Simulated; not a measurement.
# (001) slab of rocksalt CaS, 25.3 Å thick as cut, bare faces

PAW, plane waves, no spin–orbit coupling unless named; atoms relaxed with PBEsol, the curve by HSE06. The curve holds the local part of the PAW potentials, so its shape inside matter depends on the files.

```
CELL_PARAMETERS angstrom
2.81661 2.81661 0.00000
-2.81661 2.81661 0.00000
0.00000 0.00000 38.34949
ATOMIC_POSITIONS crystal
S 0.49976 0.50020 0.16869
S 0.49985 0.50038 0.31621
S 0.49914 0.50040 0.46326
S 0.49922 0.50110 0.61003
S 0.49864 0.50112 0.75675
S 0.00003 0.00021 0.24313
S 0.99956 0.00021 0.38978
S 0.99913 0.00092 0.53672
S 0.99897 0.00123 0.68366
S 0.99903 0.00169 0.83117
Ca 0.99907 0.00003 0.17133
Ca 0.99913 0.00028 0.31636
Ca 0.99985 0.00038 0.46321
Ca 0.99937 0.00055 0.61020
Ca 0.99947 0.00176 0.75746
Ca 0.49902 0.50022 0.24240
Ca 0.49946 0.50029 0.38973
Ca 0.49960 0.50038 0.53666
Ca 0.49967 0.50107 0.68344
Ca 0.49926 0.50167 0.82852
```

Planar mean of the electrostatic potential energy along the normal, from the vacuum level:

```json
{"z (Å)": "0.00", "v (eV)": "0.00"}
{"z (Å)": "0.28", "v (eV)": "0.00"}
{"z (Å)": "0.71", "v (eV)": "0.00"}
{"z (Å)": "0.99", "v (eV)": "0.00"}
{"z (Å)": "1.28", "v (eV)": "0.00"}
{"z (Å)": "1.70", "v (eV)": "0.00"}
{"z (Å)": "1.99", "v (eV)": "0.00"}
{"z (Å)": "2.41", "v (eV)": "0.00"}
{"z (Å)": "2.70", "v (eV)": "0.00"}
{"z (Å)": "2.98", "v (eV)": "-0.01"}
{"z (Å)": "3.41", "v (eV)": "-0.01"}
{"z (Å)": "3.69", "v (eV)": "-0.03"}
{"z (Å)": "3.98", "v (eV)": "-0.05"}
{"z (Å)": "4.40", "v (eV)": "-0.14"}
{"z (Å)": "4.69", "v (eV)": "-0.30"}
{"z (Å)": "4.97", "v (eV)": "-0.64"}
{"z (Å)": "5.40", "v (eV)": "-2.03"}
{"z (Å)": "5.68", "v (eV)": "-4.53"}
{"z (Å)": "5.97", "v (eV)": "-9.42"}
{"z (Å)": "6.39", "v (eV)": "-15.10"}
{"z (Å)": "6.68", "v (eV)": "-15.20"}
{"z (Å)": "7.10", "v (eV)": "-8.98"}
{"z (Å)": "7.39", "v (eV)": "-4.31"}
{"z (Å)": "7.67", "v (eV)": "-2.24"}
{"z (Å)": "8.10", "v (eV)": "-2.03"}
{"z (Å)": "8.38", "v (eV)": "-3.63"}
{"z (Å)": "8.66", "v (eV)": "-7.80"}
{"z (Å)": "9.09", "v (eV)": "-14.78"}
{"z (Å)": "9.37", "v (eV)": "-15.63"}
{"z (Å)": "9.66", "v (eV)": "-13.14"}
{"z (Å)": "10.08", "v (eV)": "-5.50"}
{"z (Å)": "10.37", "v (eV)": "-2.56"}
{"z (Å)": "10.79", "v (eV)": "-1.64"}
{"z (Å)": "11.08", "v (eV)": "-2.60"}
{"z (Å)": "11.36", "v (eV)": "-5.59"}
{"z (Å)": "11.79", "v (eV)": "-13.26"}
{"z (Å)": "12.07", "v (eV)": "-15.62"}
{"z (Å)": "12.36", "v (eV)": "-14.62"}
{"z (Å)": "12.78", "v (eV)": "-7.59"}
{"z (Å)": "13.07", "v (eV)": "-3.48"}
{"z (Å)": "13.35", "v (eV)": "-1.89"}
{"z (Å)": "13.78", "v (eV)": "-2.06"}
{"z (Å)": "14.06", "v (eV)": "-4.01"}
{"z (Å)": "14.35", "v (eV)": "-8.62"}
{"z (Å)": "14.77", "v (eV)": "-15.07"}
{"z (Å)": "15.06", "v (eV)": "-15.46"}
{"z (Å)": "15.48", "v (eV)": "-9.92"}
{"z (Å)": "15.77", "v (eV)": "-4.84"}
{"z (Å)": "16.05", "v (eV)": "-2.34"}
{"z (Å)": "16.48", "v (eV)": "-1.73"}
{"z (Å)": "16.76", "v (eV)": "-2.93"}
{"z (Å)": "17.04", "v (eV)": "-6.37"}
{"z (Å)": "17.47", "v (eV)": "-13.89"}
{"z (Å)": "17.75", "v (eV)": "-15.69"}
{"z (Å)": "18.04", "v (eV)": "-14.13"}
{"z (Å)": "18.46", "v (eV)": "-6.74"}
{"z (Å)": "18.75", "v (eV)": "-3.07"}
{"z (Å)": "19.03", "v (eV)": "-1.76"}
{"z (Å)": "19.46", "v (eV)": "-2.24"}
{"z (Å)": "19.74", "v (eV)": "-4.56"}
{"z (Å)": "20.17", "v (eV)": "-12.15"}
{"z (Å)": "20.45", "v (eV)": "-15.34"}
{"z (Å)": "20.74", "v (eV)": "-15.17"}
{"z (Å)": "21.16", "v (eV)": "-8.98"}
{"z (Å)": "21.45", "v (eV)": "-4.21"}
{"z (Å)": "21.73", "v (eV)": "-2.11"}
{"z (Å)": "22.16", "v (eV)": "-1.82"}
{"z (Å)": "22.44", "v (eV)": "-3.29"}
{"z (Å)": "22.73", "v (eV)": "-7.24"}
{"z (Å)": "23.15", "v (eV)": "-14.42"}
{"z (Å)": "23.44", "v (eV)": "-15.67"}
{"z (Å)": "23.86", "v (eV)": "-11.27"}
{"z (Å)": "24.15", "v (eV)": "-5.91"}
{"z (Å)": "24.43", "v (eV)": "-2.75"}
{"z (Å)": "24.86", "v (eV)": "-1.67"}
{"z (Å)": "25.14", "v (eV)": "-2.51"}
{"z (Å)": "25.42", "v (eV)": "-5.26"}
{"z (Å)": "25.85", "v (eV)": "-12.96"}
{"z (Å)": "26.13", "v (eV)": "-15.57"}
{"z (Å)": "26.42", "v (eV)": "-14.80"}
{"z (Å)": "26.84", "v (eV)": "-8.02"}
{"z (Å)": "27.13", "v (eV)": "-3.67"}
{"z (Å)": "27.41", "v (eV)": "-1.92"}
{"z (Å)": "27.84", "v (eV)": "-1.94"}
{"z (Å)": "28.12", "v (eV)": "-3.71"}
{"z (Å)": "28.55", "v (eV)": "-10.86"}
{"z (Å)": "28.83", "v (eV)": "-14.83"}
{"z (Å)": "29.12", "v (eV)": "-15.61"}
{"z (Å)": "29.54", "v (eV)": "-10.48"}
{"z (Å)": "29.83", "v (eV)": "-5.26"}
{"z (Å)": "30.11", "v (eV)": "-2.56"}
{"z (Å)": "30.54", "v (eV)": "-1.86"}
{"z (Å)": "30.82", "v (eV)": "-3.04"}
{"z (Å)": "31.11", "v (eV)": "-6.42"}
{"z (Å)": "31.53", "v (eV)": "-13.97"}
{"z (Å)": "31.82", "v (eV)": "-15.56"}
{"z (Å)": "32.24", "v (eV)": "-11.80"}
{"z (Å)": "32.53", "v (eV)": "-6.67"}
{"z (Å)": "32.81", "v (eV)": "-2.94"}
{"z (Å)": "33.24", "v (eV)": "-0.92"}
{"z (Å)": "33.52", "v (eV)": "-0.42"}
{"z (Å)": "33.80", "v (eV)": "-0.19"}
{"z (Å)": "34.23", "v (eV)": "-0.06"}
{"z (Å)": "34.51", "v (eV)": "-0.02"}
{"z (Å)": "34.80", "v (eV)": "-0.01"}
{"z (Å)": "35.22", "v (eV)": "0.00"}
{"z (Å)": "35.51", "v (eV)": "0.00"}
{"z (Å)": "35.79", "v (eV)": "0.00"}
{"z (Å)": "36.22", "v (eV)": "0.00"}
{"z (Å)": "36.50", "v (eV)": "0.00"}
{"z (Å)": "36.93", "v (eV)": "0.00"}
{"z (Å)": "37.21", "v (eV)": "0.00"}
{"z (Å)": "37.50", "v (eV)": "0.00"}
{"z (Å)": "37.92", "v (eV)": "0.00"}
{"z (Å)": "38.21", "v (eV)": "0.00"}
```

Task: How far below the vacuum level do the top filled and the lowest empty level lie, by each functional?

Result: PBEsol: 4.86 and 2.67 eV (gap 2.19 eV, a 6×6×1 mesh); HSE06: 5.43 and 2.06 eV (gap 3.37 eV, a 4×4×1 mesh); r²SCAN: 5.07 and 2.32 eV (gap 2.75 eV, a 4×4×1 mesh). Either level can be a surface state and not a band edge of the crystal.

Wall time of the runs: PBEsol single point (2 atoms), 1.9 s on one NVIDIA GB300 GPU, with 8 threads; r2SCAN single point (2 runs, 2 to 20 atoms), 2.2 to 3 s each on one NVIDIA GB200 or GB300 GPU, with 8 threads; PBEsol relaxation (20 atoms), 4 s on one NVIDIA GB200 GPU, with 8 threads; HSE06 single point (2 runs, 2 to 20 atoms), 14 to 24 s each on one NVIDIA GB200 or GB300 GPU, with 8 threads. They ran on one NVIDIA GB200 or GB300 GPU, with 8 threads of Arm Neoverse V2. This isn't a like-for-like benchmark. The hosts were shared, so the times are rough. The program was a development build.
